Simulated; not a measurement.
Input and command of a calculation (plane waves; scalar-relativistic PAW potentials unless the input names others):

```yaml
crystal:
  lattice:
    - [4.9003164181, 0.0, 0.0]
    - [0.0, 4.9003164181, 0.0]
    - [0.0, 0.0, 4.9003164181]
  atoms:
    - { symbol: Sc, position: [0.0, 0.0, 0.0] }
    - { symbol: Cl, position: [0.5, 0.0, 0.0] }
    - { symbol: Cl, position: [0.0, 0.5, 0.0] }
    - { symbol: Cl, position: [0.0, 0.0, 0.5] }
basis:
  ecutwfc: 420
kpoints:
  mp_grid: { grid: [6, 6, 6] }
hamiltonian:
  xc: pbe
  pseudopotentials: { kind: nc }
scf:
  occupations: { method: gaussian, width: 0.02 }
  max_iter: 80
output:
  forces: true
  eigenvalues: true
  stress: true
relax:
  adjacent_minimum: "off"
  f_tol: 0.01
  max_steps: 80
  cell: { stress_tol: 0.05 }
magnetization:
  spin_polarized: true
  spin_orbit: true
```

```bash
dft run input.yaml --threads 1 --pin off --max-ram 2560MiB --backend cpu --events-out ev --progress --plain --runs-dir out
```

Task: What is wrong with this input?

Result: The program refuses it, because of spin-orbit coupling on scalar files and without noncollinear: true (magnetization: not typed → {"spin_polarized": true, "spin_orbit": true}; hamiltonian.pseudopotentials: not typed → {"kind": "nc"}). Without those keys it is accepted.

Abridged log:
```
Error: 2 input errors — fix all and re-run
  1. inconsistent input (magnetization.spin_orbit, magnetization.noncollinear): true requires noncollinear: true — spin–orbit coupling acts on 2-spinor wavefunctions; set both flags
  2. inconsistent input (magnetization.spin_orbit, hamiltonian.pseudopotentials.kind): true requires a fully-relativistic hamiltonian.pseudopotentials.kind (nc_fr or paw_fr), or kind: all_electron without datasets and paw, which then solves Dirac's equation on LAPW. paw_fr resolves this project's PAW files (source: dft) by j as it reads them
```